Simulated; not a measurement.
A free-standing honeycomb monolayer of LuBi at its r2SCAN geometry, run in a plane-wave code at 2 levels of theory. The cell comes from a prototype generator: it can be a known phase or a hypothetical one. Spin polarisation is off.

The LDA input:
```yaml
crystal:
  lattice:
    - [5.0346026219, 0.0, 0.0]
    - [-2.517301311, 4.3600937685, 0.0]
    - [0.0, 0.0, 24.6]
  atoms:
    - { symbol: Lu, position: [0.3333333333, 0.6666666667, 0.3332014192] }
    - { symbol: Bi, position: [0.6666666667, 0.3333333333, 0.3334652474] }
  periodic: [true, true, false]
kpoints:
  mp_grid: { grid: [6, 6, 1] }
  band_path:
    path:
      - [0.0, 0.0, 0.0]
      - [0.5, 0.0, 0.0]
      - [0.3333333333, 0.3333333333, 0.0]
      - [0.0, 0.5, 0.0]
    npoints: 1
hamiltonian:
  xc: lda
scf:
  occupations: { method: fixed }
  n_extra_bands: 4
output:
  forces: true
  stress: true
  eigenvalues: true
```

Main results, then, where recorded, the levels near the gap in eV from the Fermi energy (columns number the bands from 0), one row a point of the path (Γ, M, K, M):
```
Crystal: 2 atoms, lattice volume = 540.003 Å³
Symmetry: 6 space group operations
Space group: P3m1 (ITA 156)
```
```
Basis set: ecut = 420 eV, 10601 PW (Γ)
k-points: 7 of 36 (time reversal used)
SCF 1 converged in 7 iterations: F = -26577.763537 eV  dr2 = 3.76e-8
Free energy (F): -26577.763537 eV
Fermi energy:    -5.003572 eV
--- 2D stress c σ (N/m, compression-positive) ---
       -0.888957       0.000000       0.000000
        0.000000      -0.888957       0.000000
        0.000000       0.000000       0.000000
  P = ½ c Tr σ = -0.8890 N/m
```
```tsv
band_16	band_17	band_18	band_19	band_20	band_21	band_22
-5.326	-0.780	-0.780	-0.156	1.135	2.645	2.645
-5.344	-2.149	-0.129	0.000	1.697	2.434	2.481
-5.340	-1.967	-0.619	-0.082	2.038	2.105	2.128
-5.344	-2.149	-0.129	0.000	1.697	2.434	2.481
```

The LDA gap is indirect, 1.14 eV (M to Γ), below the direct gap of 1.29 eV at Γ.

HSE06. Against the first input these blocks differ (the band path and keys that only write files left aside):
```yaml
hamiltonian:
  xc: hse06
```

```
Basis set: ecut = 420 eV, 10601 PW (Γ)
k-points: 7 of 36 (time reversal used)
SCF 1 stopped early in 4 iterations: F = -27128.278645 eV  dr2 = 2.13e-5
Exchange kernel: α = 0.2500, screened, ω = 0.2079 Å⁻¹, Wigner–Seitz truncation, v(0) = 1046.8941 eV·Å³, q-mesh 6×6×1
SCF 2 stopped early in 8 iterations: F = -27132.126306 eV  dr2 = 2.38e-6
hybrid outer 1: dexx = +2.054e-2 eV, tail = 4.49e-4 eV
SCF 3 converged in 7 iterations: F = -27132.125303 eV  dr2 = 3.92e-10
hybrid outer 2: dexx = +2.543e-6 eV, tail = 1.49e-7 eV, Δε = 4.55e-3 eV, ΔF = 3.28e-4 eV/Å
SCF 4 converged in 3 iterations: F = -27132.125303 eV  dr2 = 4.01e-10
hybrid outer 3: dexx = +5.223e-9 eV, tail = 1.02e-9 eV, Δε = 9.68e-5 eV, ΔF = 1.62e-4 eV/Å
Free energy (F): -27132.125303 eV
Fermi energy:    -5.165730 eV
--- 2D stress c σ (N/m, compression-positive) ---
        0.224414       0.000000       0.000000
        0.000000       0.224414       0.000000
        0.000000       0.000000       0.000000
  P = ½ c Tr σ = 0.2244 N/m
```
```tsv
band_16	band_17	band_18	band_19	band_20	band_21	band_22
-8.078	-0.825	-0.825	-0.158	1.992	3.644	3.644
-8.112	-2.292	-0.063	-0.051	2.545	3.411	3.416
-8.114	-2.058	-0.737	0.000	2.852	2.881	3.184
-8.112	-2.292	-0.063	-0.051	2.545	3.411	3.416
```

With HSE06 the valence top lies at K and the conduction bottom at Γ, 1.99 eV higher; the smallest vertical gap, at Γ, is 2.15 eV. The mean stress, +0.2 N/m, is small, and the program warns that its thresholds are loose for a hybrid's stress.

Totals of different functionals can't be compared.

Spin-orbit coupling is left out; in compounds of Pb, Bi, Tl or Hg it can lower a gap by up to about 1 eV, split its edges or invert the bands.

Cost: 5 timed runs behind this (inputs of 2 atoms) took 4.9 to 92 s of wall time each (median 59 s), on 2 threads of AMD EPYC 7R13 (Zen 3), plus one NVIDIA H100 GPU for 3 of the runs. Among them: LDA single point, 4.9 s on 2 threads; r2SCAN relaxation, 59 s on one NVIDIA H100 GPU, with 2 threads; HSE06 single point, 92 s on one NVIDIA H100 GPU, with 2 threads. This isn't a like-for-like benchmark. The hosts were shared, so the times are rough. The program was a development build.
